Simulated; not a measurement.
## Sc started on a Si site next to a N vacancy in β-Si3N4, 41 atoms, charge −1 (first site at 0.232, 0.406, 0.417 in fractions of the cell)

All numbers come from an electronic-structure code (PAW, plane waves, no spin–orbit coupling) at the single k point (¼, ¼, ¼) without its symmetry partners. The atoms were relaxed with PBEsol in a fixed cell; other functionals are single points on those atoms unless said otherwise. The valence top and gap of the host come from its small cell on a dense mesh, with the band extrema sought between the mesh points, lined up by the mean potential, PBEsol gap 4.19 eV, HSE06 gap 5.76 eV, r²SCAN gap 4.98 eV. The charge correction uses an assumed dielectric constant of 8.

Cell: a = 7.625 Å, b = 7.625 Å, c = 8.731 Å, α = 90.00°, β = 90.00°, γ = 120.00°.

Nearest atoms after relaxation, from the placed atom (for vacancies from the middle of the vacant sites): N at 2.01 Å, N at 2.01 Å, N at 2.07 Å, Si at 2.62 Å, Si at 2.71 Å, N at 2.74 Å, Si at 2.96 Å, Si at 2.96 Å.

Chemical potentials μ are those of reference phases of the elements at zero temperature by the same functional (the usual solids, diamond for C, grey Sn, and the molecules H2, N2, O2, F2, Cl2, Br2 and S8).

```csv
functional,E(defect) − E(host) − Σ nμ + q·E_VBM (eV),monopole (eV),alignment (eV),formation energy at E_F = VBM (eV),moment (μB),"wall time, shared host"
PBEsol,5.38,0.33,-0.07,5.64,1.0,35 s on 7 threads of Neoverse-V2 (relaxation)
HSE06,6.21,0.33,-0.08,6.46,1.0,98 s on 7 threads of Neoverse-V2
r²SCAN,5.72,0.33,-0.06,5.99,1.0,28 s on 7 threads of Neoverse-V2
```

HSE06 one-electron levels near the gap (the ten most localised at most), from the host's valence top, not corrected for the charge's images:

```csv
level (eV),spin,filling,atoms sharing it,element of the atom with most weight
-0.18,up,1.00,15.1,spread
0.17,down,1.00,10.9,Si
1.99,up,1.00,7.1,Sc
3.84,down,0.00,7.0,Sc
5.07,up,0.00,6.5,Sc
5.34,down,0.00,6.7,Sc
5.63,up,0.00,5.3,Sc
5.77,down,0.00,5.4,Sc
5.98,up,0.00,4.9,Sc
```

r²SCAN one-electron levels near the gap (the ten most localised at most), from the host's valence top, not corrected for the charge's images:

```csv
level (eV),spin,filling,atoms sharing it,element of the atom with most weight
-0.20,up,1.00,15.1,spread
0.06,down,1.00,11.8,Si
1.77,up,1.00,7.2,Sc
3.01,down,0.00,6.8,Sc
4.10,up,0.00,5.0,Sc
4.40,down,0.00,4.9,Sc
4.64,up,0.00,4.4,Sc
4.79,down,0.00,4.5,Sc
4.93,up,0.00,3.6,Sc
5.08,down,0.00,3.9,Sc
```

All elements are taken at their own reference at once; growth conditions shift these energies, within the limits that competing phases set.

One k point and a cell of this size can leave errors of several tenths of an eV in such numbers.

The extra electron is probably held in a Sc 3d-derived orbital mixed with the dangling bonds at the vacancy, not in a conduction-band state. With Sc counted as trivalent, the negative complex has three electrons beyond the filled valence band. Two can pair in a bonding combination around the vacancy, leaving one unpaired, in line with the moment of 1.0 μB. HSE06 puts the highest filled level, mainly Sc in weight, at 1.99 eV and its probable empty spin partner at 3.84 eV. Both lie well inside the gap, but each is shared by about seven atoms, so a purely ionic Sc(II) picture is too simple. r²SCAN gives the same filling with a smaller separation, probably because exact exchange pushes filled and empty states further apart.

The short Sc–Si contacts of 2.62 and 2.71 Å suggest metal–silicon bonding across the vacancy, which would partly make up for the missing nitrogen. Without the separate Sc substitutional and N vacancy, the energies don't show whether the two bind.
